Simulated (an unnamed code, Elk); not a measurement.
Core holes on Ge in elemental Ge

```xyz
2
Lattice="0.0000 2.8860 2.8860 2.8860 0.0000 2.8860 2.8860 2.8860 0.0000" Properties=species:S:1:pos:R:3 pbc="T T T"
Ge    5.0505    5.0505    5.0505
Ge    0.7215    0.7215    0.7215
```

The cell is held at a set volume and isn't relaxed, so it needn't be at zero pressure.

All numbers are PBEsol results (scalar-relativistic) from Elk 11.2.3 (with local patches), with a Γ-centred 6×6×6 k mesh, Fermi–Dirac smearing of 0.027 eV, R·Kmax = 7, lmax = 8, sphere radii Ge 2.24 bohr, no spin polarisation. Methods: all-electron APW+lo with Dirac cores.

Elk's basis wasn't converged run by run.

Part or all of an electron is taken from a core state of atom 1 (Ge) and put into the lowest empty bands, so the cell stays neutral. The hole repeats at 4.1 Å and is shared by both spins, which makes its energy higher than that of a spin-polarised hole, most of all for deep s shells.

```
         hole  ground-state level below the Fermi level (eV)  ΔE per electron (eV)  level below the new Fermi level (eV)  valence charge drawn into the sphere (e)
0.50 in 2p3/2                                        1182.32               1198.08                               1213.80                                     0.393
1.00 in 2p3/2                                        1182.32               1213.68                                     ?                                     0.828
```

(1) Fill in "level below the new Fermi level (eV)" for the row "1.00 in 2p3/2".

(2) Which two entries should agree by Slater's transition-state argument, and do they?

(3) What does the unnamed code give on PAW files with a hole dataset, in the same cell and mesh (cutoff 420 eV, files made under PBE, valence without spin)?

(4) Replace the atom by As (the equivalent core). How alike is the screening?

Answers

(1) 1244.76.

(2) The level at half a hole and the energy of the whole hole: 1213.80 against 1213.68 eV, a difference of 0.12 eV. The whole hole costs 31.4 eV more than the depth of the ground-state level.

(3) 3d 29.67 eV, 2s 1388.27 eV, 1s 11101.48 eV, 2p 1222.34 eV. For p, d and f shells these are weighted means of the spin–orbit lines, which lie above the line of higher j. The two programs treat the hole's spin and the core's relativity in different ways, so their absolute values needn't agree.

(4) The sphere gains 0.892 e over the ground state, against 0.828 e of valence charge with the whole hole.

Wall time of the runs with 2 atoms in the input: unnamed code (2 runs), 1.9 to 3.8 s each. They ran on one thread of Intel Xeon 6975P-C (Granite Rapids). Each time covers all that its run computed. The hosts were shared, so the times are rough. The unnamed code was a development build.
